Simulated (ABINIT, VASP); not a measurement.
Given: the input of a run of ABINIT 10.8.3 (patched build) on TePd. Measurements of this composition are mostly on another form, of space group No. 194.

File run.abi:

```
# Pseudopotentials
pp_dirpath "./"
pseudos "Pd.GGA_PBE-JTH.xml, Te.GGA_PBE-JTH.xml"

# Structure
structure "poscar:POSCAR"
natom 2

# Plane-wave basis
ecut 22.0
pawecutdg 44.0
pawxcdev 0

# k points
kptopt 1
ngkpt 8 8 7
nshiftk 1
shiftk 0.0 0.0 0.0

# Exchange and correlation
ixc 11

# Bands and occupations
nband 16
occopt 3
tsmear 0.05 eV

# SCF cycle
nstep 100
tolvrs 1.0e-9

# Output
iomode 3
prtwf 0
prtden 0
prteig 0
prtebands 0
```

POSCAR

```
TePd
1.0
    4.0347723400      0.0000000000      0.0000000000
   -2.0173861700      3.4942153400      0.0000000000
    0.0000000000      0.0000000000      3.9377379000
Pd Te
1 1
Direct
    0.0000000000      0.0000000000      0.0000000000  Pd
    0.6666666667      0.3333333333      0.5000000000  Te
```

Potentials or basis: JTH PAW PBE v2.0.

Command:

```sh
$ abinit run.abi > log 2>&1
```

Question: What does the same run look like in VASP 6.6.1? Potentials or basis there: PBE PAW files Pd, Te, 520 eV.

Answer: As run (cutoffs and basis follow the program's own potentials, and thresholds, step limits or extra output files can differ):

The input INCAR:

```
ALGO     = Normal         # electronic algorithm
EDIFF    = 1E-7           # SCF threshold, eV
ENCUT    = 520            # plane-wave cutoff, eV
GGA      = PE             # functional
ISIF     = 2              # what is computed and relaxed
ISMEAR   = -1             # smearing method
LASPH    = T              # aspherical terms in the spheres
LCHARG   = F              # write CHGCAR
LREAL    = F              # projectors in reciprocal space
LWAVE    = F              # write WAVECAR
NBANDS   = 15             # bands
NELM     = 80             # most SCF steps
PREC     = Accurate       # precision mode
SIGMA    = 0.05           # smearing width, eV
```

File KPOINTS:

```
k-points
0
Gamma
  8 8 7
```

POSCAR

```
TePd
1.0
    4.0347723400      0.0000000000      0.0000000000
   -2.0173861700      3.4942153400      0.0000000000
    0.0000000000      0.0000000000      3.9377379000
Pd Te
1 1
Direct
    0.0000000000      0.0000000000      0.0000000000
    0.6666666667      0.3333333333      0.5000000000
```

Potentials or basis: VASP PAW PBE potentials, release 64 (Pd, Te).

Command:

```bash
$ cat potpaw_PBE.64/Pd/POTCAR potpaw_PBE.64/Te/POTCAR > POTCAR
$ mpirun -np 1 vasp_std > vasp.out
```

Both were run:

|  | ABINIT | VASP |
| --- | --- | --- |
| Pressure | -10.9 GPa | -11.2 GPa |

The potentials hold 24 and 16 valence electrons a cell.

The cell lies far from this level's equilibrium.

Pressure is positive in compression.

Wall times: PBE single point in ABINIT, 76 s on one thread of Arm Neoverse V1. The times give a sense of scale, and aren't a controlled comparison. The hosts were shared with other jobs, which can slow a run.
